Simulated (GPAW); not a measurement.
Wanted: an ASE script for a GPAW 26.7.0 run.

```
Task                : optical spectrum
Functional          : PBE
Potentials or basis : GPAW PAW data sets (gpaw-data 1.2.1)
Cutoff              : 500 eV
Basis               : pw
k mesh              : 9 × 9 × 6
Occupations         : fermi-dirac, width 0.05 eV
Spin                : no spin polarisation
Eta                 : 0.1 eV
Response ecut       : 50 eV
Scissors            : 0 eV
Kernel              : RPA
Maxiter             : 150
Response k mesh     : 21 × 21 × 13
Domega0             : 0.05 eV
Omega2              : 10 eV
Response bands      : 34
Directions          : ["x", "z"]
Intraband           : yes
```

The system is NbW.

```
Nb W
1.0
     2.80065    0.00000    0.00000
    -1.40033    2.42543    0.00000
     0.00000    0.00000    3.99328
Nb W
1 1
Direct
  0.33333 0.66667 0.00000
  0.66667 0.33333 0.50000
```

The cell was built by a generator and needn't be a form met in nature.

These files were run (other wordings do the same):

run.py

```python
from ase import Atoms
from ase.dft.bandgap import bandgap
from ase.io import write
from gpaw import GPAW, PW
from gpaw.response.df import DielectricFunction

atoms = Atoms(['Nb', 'W'],
              cell=[[2.8006503063, 0.0, 0.0],
                    [-1.4003251532, 2.4254343124, 0.0],
                    [0.0, 0.0, 3.9932808]],
              scaled_positions=[[0.33333333, 0.66666667, 0.0],
                                [0.6666666633, 0.3333333367, 0.5]],
              pbc=True)

calc = GPAW(mode=PW(500),
            xc='PBE',
            kpts={'size': (9, 9, 6), 'gamma': True},
            occupations={'name': 'fermi-dirac', 'width': 0.05},
            nbands=26,
            convergence={'density': 1e-06},
            maxiter=150,
            txt='gpaw.txt')
atoms.calc = calc
energy = atoms.get_potential_energy()
calc.write('gs.gpw')
write('result.traj', atoms)
print(f'Energy: {energy:.6f} eV')
print('Fermi level:', round(calc.get_fermi_level(), 4), 'eV')
print(f'Gap: {bandgap(calc)[0]:.4f} eV, direct: {bandgap(calc, direct=True)[0]:.4f} eV')

dense = calc.fixed_density(kpts={'size': (21, 21, 13), 'gamma': True},
                           nbands=40, convergence={'bands': 34, 'eigenstates': 1e-7},
                           update_fermi_level=True, txt='dense.txt')
dense.write('dense.gpw', mode='all')

df = DielectricFunction('dense.gpw', frequencies={'type': 'nonlinear', 'domega0': 0.05, 'omega2': 10},
                        eta=0.1, ecut=50, nbands=34, rate='eta', txt='df.txt')
for direction in ['x', 'z']:
    df.get_dielectric_function(xc='RPA', direction=direction, filename=f'df_{direction}.csv')
```

Potentials or basis: GPAW PAW data sets (gpaw-data 1.2.1), pw.

Run with:

```sh
$ OMP_NUM_THREADS=1 python run.py
```

It gave:

```json
{
 "Band gap on the k mesh": "none (metal or under the smearing width)"
}
```

Caveat: the intraband term hangs on this k mesh; the long-wavelength limit can be off by several per cent where d states take part; independent-particle spectra lack excitons.

Run time: 3 min on 1 thread of Arm Neoverse V2 (shared host), peak memory 0.53 GiB.
